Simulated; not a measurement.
These are results of DFT PBE, scalar-relativistic, plane waves, PAW, not measurements. Each cell gets a short relaxation within its symmetry: 420 eV, a coarse mesh through Γ, smearing of 0.15 eV, at most 16 steps to 0.08 eV/Å and 0.8 GPa. Magnetic atoms start with parallel moments. Energies are free energies per atom, good to about 0.1 eV/atom between metallic cells, end volumes are rough, and groups of ends are read at 0.1 Å.

The elements of ZrMn2N2 can share one set of fixed sites in P6/mmm (No. 191) in more than one way. Two unrelaxed cells with guessed sizes:

First order: Zr on 1b; Mn on 2d; N on 2c.

Space group P6/mmm (No. 191). a = 4.430 Å, b = 4.430 Å, c = 4.124 Å, α = 90.00°, β = 90.00°, γ = 120.00°
```
atom  site  symmetry       x       y       z
  Zr    1b     6/mmm  0.0000  0.0000  0.5000
  Mn    2d      -6m2  0.3333  0.6667  0.5000
   N    2c      -6m2  0.3333  0.6667  0.0000
```

Second order: Zr on 1b; Mn on 2c; N on 2d.

Space group P6/mmm (No. 191). a = 4.222 Å, b = 4.222 Å, c = 4.839 Å, α = 90.00°, β = 90.00°, γ = 120.00°
```csv
atom,site,symmetry,x,y,z
Zr,1b,6/mmm,0.0000,0.0000,0.5000
Mn,2c,-6m2,0.3333,0.6667,0.0000
N,2d,-6m2,0.3333,0.6667,0.5000
```

**Question.** Which choice of sites is favoured after relaxing, and by what margin per atom?

**Answer.** The second ends lower, by about 0.95 eV/atom. Both keep their space group. The first ends at 12.9 Å³/atom with a = 4.610 Å, c = 3.501 Å. Around Zr lie 6 Mn at 2.66 Å; Mn is surrounded by 2 N at 1.75 Å, 3 Mn at 2.66 Å and 3 Zr at 2.66 Å; N has 2 Mn at 1.75 Å. The second ends at 11.1 Å³/atom with a = 4.266 Å, c = 3.532 Å. Around Zr lie 6 N at 2.46 Å and 12 Mn at 3.03 Å; around Mn lie 2 N at 1.77 Å, 3 Mn at 2.46 Å, 6 N at 3.03 Å and 6 Zr at 3.03 Å; N is surrounded by 2 Mn at 1.77 Å, 3 N at 2.46 Å and 3 Zr at 2.46 Å.

The starting moments died out in these cells; another start or a finer mesh might hold them. Both are trial structures, held by their symmetry.

Cost: of two of the runs behind this (PBE cell relaxation; inputs of 5 atoms), the shorter took 54 s of wall time and the longer 71 s, on one thread of Arm Neoverse N1. Launch command: `dft run input.yaml --threads 1 --pin off --max-ram 2560MiB --backend cpu --events-out ev --progress --plain --runs-dir out`. The hosts were shared with other jobs. The program was a development build.
